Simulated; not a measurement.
Theory: DFT PBE, scalar-relativistic, plane waves, PAW. Each cell gets a short relaxation within its symmetry: 420 eV, a coarse mesh through Γ, smearing of 0.15 eV, at most 16 steps to 0.08 eV/Å and 0.8 GPa. Magnetic atoms start with parallel moments. Energies are free energies per atom, good to about 0.1 eV/atom between metallic cells, end volumes are rough, and groups of ends are read at 0.1 Å.

Two unrelaxed guesses for CdCo₂Se₃:

A.

```
Cd Co Se
1.0
     4.63700    0.00000    0.00000
    -2.31850    4.01576    0.00000
     0.00000    0.00000    8.31394
Cd Co Se
1 2 3
Direct
  0.00000 0.00000 0.50000
  0.33333 0.66667 0.50000
  0.66667 0.33333 0.50000
  0.00000 0.00000 0.00000
  0.66667 0.33333 0.00000
  0.33333 0.66667 0.00000
```

B.

```
Cd Co Se
1.0
     3.67539    0.00000    0.00000
     0.00000    3.67539    0.00000
     0.00000    0.00000    8.24337
Cd Co Se
1 2 3
Direct
  0.50000 0.50000 0.00000
  0.50000 0.00000 0.73448
  0.00000 0.50000 0.26552
  0.50000 0.00000 0.38616
  0.00000 0.50000 0.61384
  0.00000 0.00000 0.00000
```

**Question.** Compare their energies before and after the relaxation.

**Answer.** As given, B is lower by 0.55 eV/atom. Relaxed, B is lower by 0.32 eV/atom, so the order holds. A goes from P6/mmm at 25.8 Å³/atom to P6/mmm at 18.3 Å³/atom and gains 0.41 eV/atom. B goes from P-4m2 at 18.6 Å³/atom to P-4m2 at 18.3 Å³/atom and gains 0.19 eV/atom. The closest pair in A goes from Cd–Co, Co–Co and Se–Se at 2.68 Å to Cd–Se and Co–Se at 2.50 Å. The closest pair in B goes from Cd–Se at 2.60 Å to Co–Se at 2.37 Å. At the end: counting Se atoms around Cd and Co (those within 1.25 times the shortest such distance or 1.15 times the sum of covalent radii; a plus sign parts nearer from farther groups), A has Cd 2, Co 2 and B has Cd 4, Co 1+4. The lowest end among all the guesses of this search lies 0.25 eV/atom under the better of the two.

No Hubbard U is applied to the 3d shell of Co. Other magnetic orders may lie lower.

Time and hardware: two of the runs behind this (PBE cell relaxation; inputs of 6 atoms) needed 3.1 min of wall time each, on one thread of Arm Neoverse V1. Launch command: `dft run input.yaml --threads 1 --pin off --max-ram 2560MiB --backend cpu --events-out ev --progress --plain --runs-dir out`. The hosts were shared, so the times are rough. The program was a development build.
